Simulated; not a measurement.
Level of theory: DFT PBE, scalar-relativistic, plane waves, PAW. Settings: cutoff 420 eV, Γ-centred meshes spaced at most about 0.3 Å⁻¹, and about 0.25 Å⁻¹ or finer for metals (2π included), Gaussian smearing. No spin polarisation.

These are static total energies at zero pressure.

**Question.** Order these relaxed structures of ZnGe2N3 by energy, lowest first, with the energy over the lowest of them.
A. Space group P-3m1 (No. 164), trigonal, a = 3.060 Å, c = 7.642 Å. Around Zn lie 6 N at 2.27 Å; Ge is surrounded by 3 N at 2.07 Å and 3 N at 2.20 Å; N on a site of symmetry 3m is surrounded by 3 Ge at 2.07 Å and 3 Zn at 2.27 Å; around N on a site of symmetry -3m lie 6 Ge at 2.20 Å.
B. Space group P4mm (No. 99), tetragonal, a = 3.787 Å, c = 8.064 Å. Around Zn lie 4 N at 1.96 Å; Ge on its first site is surrounded by 1 N at 1.68 Å; Ge on its second site has 1 N at 1.82 Å and 4 N at 2.03 Å; N on a site of symmetry 2mm is surrounded by 2 Zn at 1.96 Å and 2 Ge at 2.03 Å; 1 more site not described.
C. Space group P6/mmm (No. 191), hexagonal, a = 5.999 Å, c = 3.686 Å. Around Zn lie 12 N at 3.52 Å, 2 Zn at 3.69 Å and 12 Ge at 3.92 Å (long against covalent radii, as for large ions); Ge is surrounded by 3 N at 1.73 Å, 3 Ge at 3.46 Å, 2 Ge at 3.69 Å and 6 Zn at 3.92 Å; around N lie 2 Ge at 1.73 Å, 4 N at 3.00 Å and 4 Zn at 3.52 Å.

**Answer.** A (0 meV/atom), B (298 meV/atom), C (706 meV/atom). Counting N atoms around Ge and Zn (those within 1.25 times the shortest such distance or 1.15 times the sum of covalent radii, 1.27 where that leaves under three; a plus sign parts nearer from farther groups; the shortest distance is added where it exceeds 1.18 times the sum of covalent radii; a slash parts the counts of unlike sites): A has Zn 6, Ge 6; B has Zn 4, Ge 1/1+4; C has Zn 12 from 3.5 Å, Ge 3. All come from invented guesses. Even the lowest of the cells shown lies +0.39 eV/atom against the elements.

No dispersion correction is applied, so the spacing and binding between layers, chains or molecules are poorly described (P4mm, P6/mmm), and this can change margins and order among such cells. In P-3m1, P4mm, P6/mmm an odd number of electrons in the primitive cell allows no gap without spin; a larger cell or a magnetic state could open one. Cells relaxed within their symmetry can be saddle points. Some candidate types were left out of the draw beforehand, so a known form may be missing.
